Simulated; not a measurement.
input.yaml

```yaml
crystal:
  lattice:
    - [0.0, 2.2649297842, 2.2649297842]
    - [2.2649297842, 0.0, 2.2649297842]
    - [2.2649297842, 2.2649297842, 0.0]
  atoms:
    - { symbol: Ce, position: [0.0, 0.0, 0.0] }
hamiltonian:
  xc: lda
  pseudopotentials:
    kind: paw
    paw:
      Ce: "pseudopotentials/Ce.paw"
basis:
  ecutwfc: 420
  fft_grid_basis: typed
kpoints:
  mp_grid: { grid: [12, 12, 12], shift: [0, 0, 0] }
magnetization:
  spin_polarized: false
scf:
  occupations: { method: cold, width: 0.6 }
  lower_state_search: "off"
output:
  stress: true
  write_density: true
  write_potential: true
  elf: true
  volumetric_format: npy
```

Output

```
Warning: the record states the generating functional pbe (its physics header spells it `PBE`), which answers neither for hamiltonian.xc's functional nor for the lda family's — results may be inconsistent (PPs are generated against a specific XC)
band count auto-derived: 16 (N_el = 12.0; filled up to band 6; 10 by the electrons, moments and atoms)
Engine: dft, aarch64-unknown-linux-gnu
Pseudopotentials: kind: paw
Pseudopotential: Ce, paw, valence charge 12, recommended cutoff 420 eV (normal) 
Functional definition: SPW92
  exchange = slater_x
  correlation = pw_c
Crystal: 1 atoms, lattice volume = 23.238 Å³
Basis set: ecut = 420 eV, 459 PW (Γ)
Bands: 16, of which v1, the nominal top of the filled ones, is band 6 counted from 1 (5 counted from 0)
Symmetry: 48 space group operations
Space group: Fm-3m (ITA 225), of the structure as read, at distance tolerance 2.9e-5 Å
k-points: 72 of 1728
Non-local potential: Ce, projectors of the file, l = 0: 3, l = 1: 2, l = 2: 2, l = 3: 3
PAW form: soft (Blöchl's): semilocal exchange-correlation on the pseudo side does not see the compensation charge
PAW frozen core: Ce, regenerated for the run's functional, and the local potential with it (the file was generated under x = pbe(κ = 0.804, μ = 0.2195149727645171), c = pbe(β = 0.06672455060314922))
PAW one-centre angular grid: Ce, 590 points (default); XC on 64 Gauss nodes
Initial density: superposition of atomic densities (chi_scale 0.1, normalization cell)
Initial wavefunctions: pseudopotential atomic-orbital guess
Functional: x = slater, c = lda
SCF iter   1: F=—  HF=-6401.415874 eV  |F-HF|=—  |Δ(HF+E_count)|=         —  Δρ=2.71e-1  dr2=1.10e1  ethr=3.10e-3  ⟨swp⟩=4.9  Hψ=5710  notcnv=0
SCF iter   2: F=—  HF=-6397.576952 eV  |F-HF|=—  |Δ(HF+E_count)|=    3.84e0  S|Δr|=    0.00e0  Δρ=6.89e-2  dr2=2.54e-1  ethr=3.10e-3  ⟨swp⟩=3.4  Hψ=3351  notcnv=0  defer=115
SCF iter   3: F=—  HF=-6397.616392 eV  |F-HF|=—  |Δ(HF+E_count)|=   3.94e-2  S|Δr|=    0.00e0  Δρ=3.11e-2  dr2=7.57e-2  ethr=2.11e-3  ⟨swp⟩=2.9  Hψ=2075  notcnv=0  defer=115
SCF iter   4: F=—  HF=-6397.803832 eV  |F-HF|=—  |Δ(HF+E_count)|=   1.87e-1  S|Δr|=    0.00e0  Δρ=5.90e-2  dr2=6.82e-1  ethr=6.31e-4  ⟨swp⟩=2.5  Hψ=2216  notcnv=0  defer=108  recentre
SCF iter   5: F=—  HF=-6397.724121 eV  |F-HF|=—  |Δ(HF+E_count)|=   7.97e-2  S|Δr|=    0.00e0  Δρ=4.22e-2  dr2=3.33e-1  ethr=6.31e-4  ⟨swp⟩=2.3  Hψ=2303  notcnv=0  defer=87
SCF iter   6: F=—  HF=-6397.687756 eV  |F-HF|=—  |Δ(HF+E_count)|=   3.64e-2  S|Δr|=    0.00e0  Δρ=4.10e-3  dr2=3.33e-3  ethr=6.31e-4  ⟨swp⟩=2.7  Hψ=2224  notcnv=0  defer=70
SCF iter   7: F=—  HF=-6397.687618 eV  |F-HF|=—  |Δ(HF+E_count)|=   1.38e-4  S|Δr|=    0.00e0  Δρ=2.70e-3  dr2=1.28e-3  ethr=2.78e-5  ⟨swp⟩=1.1  Hψ=1169  notcnv=0  defer=59
SCF iter   8: F=—  HF=-6397.687403 eV  |F-HF|=—  |Δ(HF+E_count)|=   2.15e-4  S|Δr|=    0.00e0  Δρ=8.63e-5  dr2=6.06e-7  ethr=1.07e-5  ⟨swp⟩=1.1  Hψ=1106  notcnv=0  defer=59
SCF iter   9: F=—  HF=-6397.687408 eV  |F-HF|=—  |Δ(HF+E_count)|=   5.31e-6  S|Δr|=    0.00e0  Δρ=5.92e-4  dr2=6.68e-5  ethr=8.33e-10  ⟨swp⟩=13.9  Hψ=10840  notcnv=0
SCF iter  10: F=—  HF=-6397.687399 eV  |F-HF|=—  |Δ(HF+E_count)|=   9.53e-6  S|Δr|=    0.00e0  Δρ=2.52e-5  dr2=1.40e-7  ethr=5.05e-9  ⟨swp⟩=2.1  Hψ=1961  notcnv=0
SCF iter  11: F=-6397.687399 eV  HF=-6397.687399 eV  |F-HF|=1.09e-9  |Δ(HF+E_count)|=   2.61e-8  S|Δr|=    0.00e0  Δρ=5.02e-6  dr2=1.70e-9  ethr=8.33e-10  ⟨swp⟩=9.4  Hψ=7019  notcnv=0
SCF 1 converged in 11 iterations: F = -6397.687399 eV  dr2 = 1.70e-9
SCF converged after 11 iterations
Stability not checked: this state was not tested for a lower state beside it, because cold or Methfessel-Paxton smearing, or corrected tetrahedra, fill the levels in a way that the test cannot read (fill_not_monotonic; see scf.lower_state_search)
Free energy (F): -6397.687399 eV
Harris-Foulkes:  -6397.687399 eV  (|F-HF|=1.09e-9)
Internal energy: -6397.575851 eV  (E = F + TS)
E sigma→0 (E₀):  -6397.650216 eV
Entropy (-TS):   -0.111548 eV (-111.548 meV/atom)
Fermi energy:    18.586158 eV
--- Per-component energies (eV) ---
  E_band       = 47.863904
  E_kinetic    = 376.457884
  E_local      = -252.884008  (includes V_loc(G=0)·N_el)
  E_nonlocal   = -34.331935
  E_hartree    = 89.268725
  E_xc         = -223.528807
  E_vxc        = -249.973399  (∫ρ·V_xc dr)
  E_paw        = -5303.629854  (= ΣΔE_a)
  E_vpaw       = 30.058493  (= ΣTr[D̂ρ^β])
  E_aug_tail   = 0.000000  (compensation charges beyond the density's cutoff)
  E_ewald      = -1049.363208
  E_core_change = 0.435350  (= ΣΔE_core)
  E_smearing   = -0.111548  (= −TS)
  E_closure    = -0.000000  (closes the sum)
  Σ components = -6397.687399   (vs F -6397.687399, Δ=0.00e0)
--- Stress (GPa, compression-positive) ---
        0.306191       0.000000      -0.000000
        0.000000       0.306191      -0.000000
       -0.000000      -0.000000       0.306191
  P = ⅓ Tr σ = 0.3062 GPa (3.062 kbar)
--- Band table (eV; the first three rows and the last of 72) ---
  k-point 0: bands = ["-16.3254", "3.2323", "3.2323", "3.2323", "16.1441", "18.3470", "19.1114", "19.1114", "19.1114", "20.0530", "20.0530", "20.0530", "20.3087", "20.3087", "20.3087", "24.3012"]
  k-point 1: bands = ["-16.2755", "2.9008", "3.1962", "3.1962", "16.5130", "18.2222", "19.0734", "19.1227", "19.1227", "19.7664", "19.7664", "20.0550", "20.4003", "20.7262", "20.7262", "24.1595"]
  k-point 2: bands = ["-16.1358", "2.0687", "3.0993", "3.0993", "17.0991", "18.2633", "18.9697", "19.1577", "19.1577", "19.5217", "19.5217", "20.0604", "20.6921", "21.1799", "21.1799", "24.0451"]
  k-point 71: bands = ["-15.2169", "0.5493", "0.5493", "1.6100", "17.2670", "18.6530", "18.6530", "18.8603", "19.5178", "19.5178", "19.8102", "19.9561", "20.8343", "20.8343", "23.4961", "28.8398"]
```

Launched by

```sh
dft run input.yaml --threads 2 --pin off --max-ram 5120MiB --backend cpu --events-out ev --progress --plain --runs-dir out
```

On 2 threads of Arm Neoverse V1 (shared host) this took about 1.9 s of wall time and 3.4 s of CPU time, with 0.27 GiB at the peak.

The f occupation was not exhaustively searched.
